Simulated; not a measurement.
Computed with DFT PBE, scalar-relativistic, plane waves, PAW. All cells share a 420 eV cutoff and Γ-centred k meshes spaced at most about 0.3 Å⁻¹ (about 0.25 or finer for metals, 2π included). No spin polarisation in the final relaxations.

These are static total energies at zero pressure.

Two relaxed structures of ScGaTe₃:

A.

```xyz
5
Lattice="5.3383 0.0000 0.0000 0.0000 5.3383 0.0000 0.0000 0.0000 5.3383" Properties=species:S:1:pos:R:3 pbc="T T T"
Sc    0.0000    0.0000    0.0000
Ga    2.6691    2.6691    2.6691
Te    2.6691    2.6691    0.0000
Te    0.0000    2.6691    2.6691
Te    2.6691    0.0000    2.6691
```

B.

```xyz
5
Lattice="5.5995 0.0000 0.0000 0.0000 5.5995 0.0000 0.0000 0.0000 5.5995" Properties=species:S:1:pos:R:3 pbc="T T T"
Sc    0.0000    0.0000    0.0000
Ga    2.7997    2.7997    2.7997
Te    2.7997    0.0000    0.0000
Te    0.0000    2.7997    0.0000
Te    0.0000    0.0000    2.7997
```

**Question.** Which is lower in energy, and by how much?

**Answer.** B is lower, by 0.38 eV/atom. A has the cubic perovskite type, space group Pm-3m (No. 221), 30.4 Å³/atom and no gap on its mesh; B has space group Pm-3m (No. 221), 35.1 Å³/atom and no gap. Counting Te atoms around Ga and Sc (those within 1.25 times the shortest such distance or 1.15 times the sum of covalent radii, 1.27 where that leaves under three; the shortest distance is added where it exceeds 1.18 times the sum of covalent radii), A has Sc 12 from 3.8 Å, Ga 6 and B has Sc 6, Ga 12 from 4.0 Å. The lower one is the more open, so pressure narrows the difference. In A, Sc has 12 Te at 3.77 Å; Ga is surrounded by 6 Te at 2.67 Å; Te is surrounded by 2 Ga at 2.67 Å, 4 Sc at 3.77 Å and 8 Te at 3.77 Å. In B, Sc has 6 Te at 2.80 Å; Ga has 12 Te at 3.96 Å (long against covalent radii, as for large ions); Te is surrounded by 2 Sc at 2.80 Å, 4 Ga at 3.96 Å and 8 Te at 3.96 Å. Both come from invented guesses. A third cell relaxed alike, in P4/mmm, lies 133 meV/atom below the lower of the two.

These runs have no spin–orbit coupling, which can matter for Te. Ga stands nearly free of neighbours here, and without spin polarisation the energy of such atoms comes out too high. Cells relaxed within their symmetry can be saddle points.

Run times: 3 of the runs behind this (PBE cell relaxation; inputs of 5 atoms) needed 95 s to 7 min of wall time each, on one thread of Intel Xeon at 2.5 GHz (Skylake/Cascade Lake). Launch command: `dft run input.yaml --threads 1 --pin off --max-ram 2560MiB --backend cpu --events-out ev --progress --plain --runs-dir out`. The hosts were shared with other jobs. The program was a development build.
